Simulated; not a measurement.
What a trial cell of PdS3 relaxes into

Level of theory: DFT r2SCAN, scalar-relativistic, plane waves, PAW.

The start puts PdS3 on the BiF3 (D0_3) structure type (Fm-3m, No. 225), with Pd in place of Bi, S in place of F, at a guessed volume.

Input of the last, converged step (default PAW datasets):

```yaml
crystal:
  lattice:
    - [0.0, 3.1419159168, 3.1419159168]
    - [3.1419159168, 0.0, 3.1419159168]
    - [3.1419159168, 3.1419159168, 0.0]
  atoms:
    - { symbol: Pd, position: [0.0, 0.0, 0.0], spin: 0.18 }
    - { symbol: S, position: [0.5, 0.5, 0.5] }
    - { symbol: S, position: [0.25, 0.25, 0.25] }
    - { symbol: S, position: [0.75, 0.75, 0.75] }
basis:
  ecutwfc: 500
kpoints:
  mp_grid: { grid: [12, 12, 12] }
hamiltonian:
  xc: r2scan
scf:
  occupations: { method: gaussian, width: 0.1 }
output:
  forces: true
  stress: true
  eigenvalues: true
  populations: true
magnetization:
  spin_polarized: true
relax:
  adjacent_minimum: "off"
  f_tol: 0.01
  max_steps: 80
  cell: { stress_tol: 0.05 }
```

Launched as:

```bash
dft run input.yaml --threads 1 --pin off --max-ram 2560MiB --backend cpu --events-out ev --progress --plain --runs-dir out
```

The run took 3 min on 1 thread of Intel(R) Xeon(R) Platinum 8259CL CPU @ 2.50GHz (Skylake/Cascade Lake), on a shared host, peak memory 0.76 GiB.

End of the output:

```
SCF converged after 7 iterations
Stability not checked: this state was not tested for a lower state beside it, because the mixer in use, unlike msr1, does not test its closes by its own steps (another_mixer; see scf.mixing.algorithm and scf.lower_state_search)
Magnetization: 0.0000 μB (18.0000 up, 18.0000 down)
Absolute magnetization: 0.0000 μB (∫|ρ↑−ρ↓|, with the PAW one-centre terms)
Spin contamination: 0.0000 ħ² per cell (⟨S²⟩ above its minimum at these occupations)
Per-site moments (μB) at R_I (Å): [(0.000003, 1.120959), (-0.000003, 1.120959), (0.000002, 1.120959), (0.000002, 1.120959)]
Free energy (F): -9700.021470 eV
Harris-Foulkes:  -9700.021470 eV  (|F-HF|=1.09e-11)
Internal energy: -9700.000129 eV  (E = F + TS)
E sigma→0 (E₀):  -9700.010799 eV
Entropy (-TS):   -0.021342 eV (-5.335 meV/atom)
Fermi energy:    11.894837 eV
--- Per-component energies (eV) ---
  E_band       = -210.555536
  E_kinetic    = 827.821913
  E_local      = -2778.334686  (includes V_loc(G=0)·N_el)
  E_nonlocal   = 307.229243
  E_hartree    = 1138.029732
  E_xc         = -430.991740
  E_vxc        = -510.169967  (∫ρ·V_xc dr)
  E_paw        = -5600.681490  (= ΣΔE_a)
  E_vpaw       = -363.413155  (= ΣTr[D̂ρ^β])
  E_aug_tail   = 0.000111  (compensation charges beyond the density's cutoff)
  E_vtau       = 30.251495  (kinetic-family band-sum trace: ∫τ·v_τ [+ j·A + Jᵃ·Aᵃ] dr)
  E_ewald      = -3162.291825
  E_core_change = -0.781387  (= ΣΔE_core)
  E_smearing   = -0.021342  (= −TS)
  E_closure    = 0.000000  (closes the sum)
  Σ components = -9700.021470   (vs F -9700.021470, Δ=0.00e0)
--- Forces (eV/Å), atoms counted from 1 ---
  atom   1  Pd     0.00000000     0.00000000     0.00000000
  atom   2  S      0.00000000     0.00000000     0.00000000
  atom   3  S      0.00000000     0.00000000     0.00000000
  atom   4  S      0.00000000     0.00000000     0.00000000
  max |Σ_I F_I| component: 2.78e-17 eV/Å
--- Stress (GPa, compression-positive) ---
       -0.001749       0.000000       0.000000
        0.000000      -0.001749       0.000000
        0.000000       0.000000      -0.001749
  P = ⅓ Tr σ = -0.0017 GPa (-0.017 kbar)
  k-point 0 ↑: bands = ["-74.7955", "-39.7123", "-39.7123", "-39.7123", "-5.1842", "-0.1123", "1.2368", "6.0766", "6.0766", "6.0766", "7.5611", "7.5611", "7.5611", "9.0163", "9.0163", "11.5138", "11.5138", "11.5138", "11.7243", "11.7243", "11.7243", "17.2155", "18.6766"]
  k-point 1 ↑: bands = ["-74.7955", "-39.7125", "-39.7124", "-39.7124", "-5.1204", "-0.2003", "1.1162", "6.0263", "6.0521", "6.0521", "7.5058", "7.5058", "8.0016", "9.1733", "9.1733", "10.6460", "11.1398", "11.1398", "12.0624", "12.0624", "12.3872", "17.5004", "18.7535"]
  k-point 2 ↑: bands = ["-74.7955", "-39.7127", "-39.7124", "-39.7124", "-4.9317", "-0.4563", "0.8015", "5.9695", "5.9695", "6.1473", "7.4520", "7.4520", "8.9319", "9.5271", "9.5271", "9.7195", "10.6390", "10.6390", "12.4744", "12.4744", "12.7894", "18.0528", "18.9450"]
  k-point 71 ↓: bands = ["-74.7955", "-39.7132", "-39.7132", "-39.7128", "-2.3741", "-2.0089", "-2.0089", "4.1807", "6.6776", "6.6776", "8.1283", "8.4642", "9.1671", "9.7050", "9.8122", "9.8122", "11.2946", "11.7127", "12.8682", "12.9754", "12.9754", "17.5635", "20.0317"]
--- Relaxed structure (3 steps of the walk, 3 accepted, 1 SCFs on fresh bases) ---
  F+E_penalty+E_count = -9700.02147010 eV   max|allowed force component| = 1.596e-16 eV/Å   (the final SCF, on the basis selected at the relaxed cell)
  cell:  # Å, volume = 61.7924 Å³
    - [0.000000, 3.137871, 3.137871]
    - [3.137871, 0.000000, 3.137871]
    - [3.137871, 3.137871, 0.000000]
  atoms:
    - { symbol: Pd, position: [0.000000, 0.000000, 0.000000] }
    - { symbol: S, position: [0.500000, 0.500000, 0.500000] }
    - { symbol: S, position: [0.250000, 0.250000, 0.250000] }
    - { symbol: S, position: [0.750000, 0.750000, 0.750000] }
--- Löwdin populations: 4 sites ---
  site symbol q [e]    m [muB]
     0     Pd     17.0968     0.0000
     1      S      5.9416     0.0000
     2      S      6.2836     0.0000
     3      S      6.2836     0.0000
  spilling = 0.010953 (of n_electrons = 36.000000)
```

Absolute energies hang on the potentials; compare differences alone.

The result has space group Fm-3m (No. 225). Pd has 8 S at 2.72 Å and 6 S at 3.14 Å; around S on Wyckoff site b (1 atom of the primitive cell) lie 8 S at 2.72 Å and 6 Pd at 3.14 Å; S on Wyckoff site c (2 atoms of the primitive cell) has 4 Pd at 2.72 Å, 4 S at 2.72 Å and 6 S at 3.14 Å.

Against the elements it lies at 0.80 eV/atom. Formation energies are uncorrected and refer to the elements' standard structures at the same level.

For metals, differences of a few meV/atom aren't resolved.

Symmetry constrained the relaxation, so the result can be a saddle point.